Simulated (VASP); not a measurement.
## A VASP 6.6.1 single-point calculation on BeTe

INCAR

```
NELM = 61
EDIFF = 1E-7
LWAVE = .FALSE.
ISIF = 2
ISMEAR = -1
IBRION = -1
LREAL = .FALSE.
ADDGRID = .TRUE.
ENCUT = 520
PREC = Accurate
SIGMA = 0.02
GGA = PE
NSW = 0
NBANDS = 11
LCHARG = .FALSE.
LASPH = .TRUE.
```

KPOINTS

```
KPOINTS created by Atomic Simulation Environment
0
Gamma
8 8 8
0 0 0
```

POSCAR

```
Be Te
 1.0000000000000000
     0.0761842629000000    2.9048078852999999    2.9048078852999999
     2.9048078852999999    0.0761842629000000    2.9048078852999999
     2.9048078852999999    2.9048078852999999    0.0761842629000000
 Be  Te
   1   1
Cartesian
  0.0059083265666127  0.0059083265666127  0.0059083265666127
  1.4655416818083875  1.4655416818083875  1.4655416818083873
```

The recommended PBE PAW datasets give the neutral cell 8 valence electrons.

Command

```
mpirun -np 1 vasp_std
```

OSZICAR

```
N       E                     dE             d eps       ncg     rms          rms(c)
DAV:   1     0.192813382076E+02    0.19281E+02   -0.31848E+03  1430   0.577E+02
DAV:   2    -0.654125476481E+01   -0.25823E+02   -0.24595E+02  1872   0.898E+01
DAV:   3    -0.768668196945E+01   -0.11454E+01   -0.11434E+01  1911   0.202E+01
DAV:   4    -0.769831629256E+01   -0.11634E-01   -0.11633E-01  1703   0.231E+00
DAV:   5    -0.769855056332E+01   -0.23427E-03   -0.23427E-03  1832   0.315E-01    0.383E+00
DAV:   6    -0.762379824239E+01    0.74752E-01   -0.82431E-02  1649   0.115E+00    0.231E+00
DAV:   7    -0.760023342690E+01    0.23565E-01   -0.82889E-02  1694   0.127E+00    0.387E-01
DAV:   8    -0.760103362486E+01   -0.80020E-03   -0.52786E-03  1628   0.412E-01    0.819E-02
DAV:   9    -0.760125894438E+01   -0.22532E-03   -0.26213E-04  1759   0.966E-02    0.362E-02
DAV:  10    -0.760133516046E+01   -0.76216E-04   -0.94284E-05  1568   0.505E-02    0.146E-02
DAV:  11    -0.760133724963E+01   -0.20892E-05   -0.22740E-06  1898   0.925E-03    0.890E-03
DAV:  12    -0.760133960640E+01   -0.23568E-05   -0.45391E-06  1549   0.118E-02    0.371E-03
DAV:  13    -0.760133963458E+01   -0.28183E-07   -0.38214E-08  1878   0.134E-03
   1 F= -.76013396E+01 E0= -.76013396E+01  d E =-.448248E-11
```

From OUTCAR

```
k-points           NKPTS =     65   k-points in BZ     NKDIM =     65   number of bands    NBANDS=     11

   NELECT =       8.0000    total number of electrons

   dimension x,y,z NGX =    32 NGY =   32 NGZ =   32
   dimension x,y,z NGXF=    64 NGYF=   64 NGZF=   64

  energy-cutoff  :      520.00
  volume of cell :       47.09
      direct lattice vectors                 reciprocal lattice vectors
     0.076184263  2.904807885  2.904807885    -0.179052408  0.174476422  0.174476422
     2.904807885  0.076184263  2.904807885     0.174476422 -0.179052408  0.174476422
     2.904807885  2.904807885  0.076184263     0.174476422  0.174476422 -0.179052408

 k-points in reciprocal lattice and weights: KPOINTS created by Atomic Simulation Env
   0.00000000  0.00000000  0.00000000       0.002
   0.12500000  0.00000000  0.00000000       0.012
   0.25000000  0.00000000  0.00000000       0.012
   0.37500000  0.00000000  0.00000000       0.012
   0.50000000  0.00000000  0.00000000       0.006
   0.12500000  0.12500000  0.00000000       0.012
   0.25000000  0.12500000 -0.00000000       0.023
   0.37500000  0.12500000  0.00000000       0.023
   ...

 E-fermi :   5.0143

 k-point     1 :       0.0000    0.0000    0.0000
  band No.  band energies     occupation
      1      -7.4424      2.00000
      2       4.3465      2.00000
      3       4.6057      2.00000
      4       4.6057      2.00000
      5       7.6024      0.00000
      6       8.2860      0.00000
      7       8.3026      0.00000
      8       8.3026      0.00000
      9      12.7778      0.00000
     10      14.6633      0.00000
     11      14.6633      0.00000

 k-point     2 :       0.1250    0.0000    0.0000
  band No.  band energies     occupation
      1      -7.3018      2.00000
      2       3.3306      2.00000
      3       4.1694      2.00000
      4       4.3702      2.00000
      5       7.7515      0.00000
      6       8.3888      0.00000
      7       8.6304      0.00000
      8       9.4915      0.00000
      9      13.2082      0.00000
     10      13.6818      0.00000
     11      13.8592      0.00000

 k-point     3 :       0.2500    0.0000    0.0000
  band No.  band energies     occupation
      1      -6.9159      2.00000
      2       1.4217      2.00000
      3       3.7793      2.00000
      4       3.9268      2.00000
      5       7.6064      0.00000
      6       8.8357      0.00000
      7       9.1235      0.00000
      8      11.3134      0.00000
      9      13.2395      0.00000
     10      13.5673      0.00000
     11      13.6825      0.00000

 k-point     4 :       0.3750    0.0000    0.0000
  band No.  band energies     occupation
      1      -6.4303      2.00000
      2      -0.0869      2.00000
      3       3.4819      2.00000
      4       3.5828      2.00000
      5       7.4195      0.00000
      6       9.0000      0.00000
      7       9.2386      0.00000
      8      12.2785      0.00000
      9      13.7644      0.00000
     10      14.4978      0.00000
     11      14.7821      0.00000

 k-point     5 :       0.5000    0.0000    0.0000
  band No.  band energies     occupation
      1      -6.1805      2.00000
      2      -0.6891      2.00000
      3       3.3756      2.00000
      4       3.4587      2.00000
      5       7.3493      0.00000
      6       8.9802      0.00000
      7       9.2080      0.00000
      8      12.2928      0.00000
      9      14.9323      0.00000
     10      15.8123      0.00000
     11      16.2269      0.00000

 ...

  Total       -0.5043518     -0.5043518     -0.5043518     -0.3636262     -0.3636262     -0.3636262
  in kB      -17.1588570    -17.1588570    -17.1588570    -12.3711460    -12.3711460    -12.3711460
  external PRESSURE =     -17.1588570 kB  Pullay stress =       0.0000000 kB

 POSITION                                       TOTAL-FORCE (eV/Angst)
 -----------------------------------------------------------------------------------
      0.00591      0.00591      0.00591         0.008088      0.008088      0.008088
      1.46554      1.46554      1.46554        -0.008088     -0.008088     -0.008088
 -----------------------------------------------------------------------------------
    total drift:                                0.000049      0.000049      0.000049

  FREE ENERGIE OF THE ION-ELECTRON SYSTEM (eV)
  ---------------------------------------------------
  free  energy   TOTEN  =        -7.6013396346 eV

  energy  without entropy=       -7.6013396346  energy(sigma->0) =       -7.60133963
```

It converged. Results: gap between bands v and c on the k mesh 1.97 eV; least direct gap on the k mesh 3.00 eV; pressure -1.7 GPa. Band v is the last that the valence electrons fill when counted band by band, and c is the next.

On sound settings PBE gives a gap of 1.97 eV on its mesh and a pressure of -1.7 GPa for the intended cell.

The run took about 36 s on one core of a shared host (Intel Xeon Platinum 8488C) and held 0.3 GiB at most.
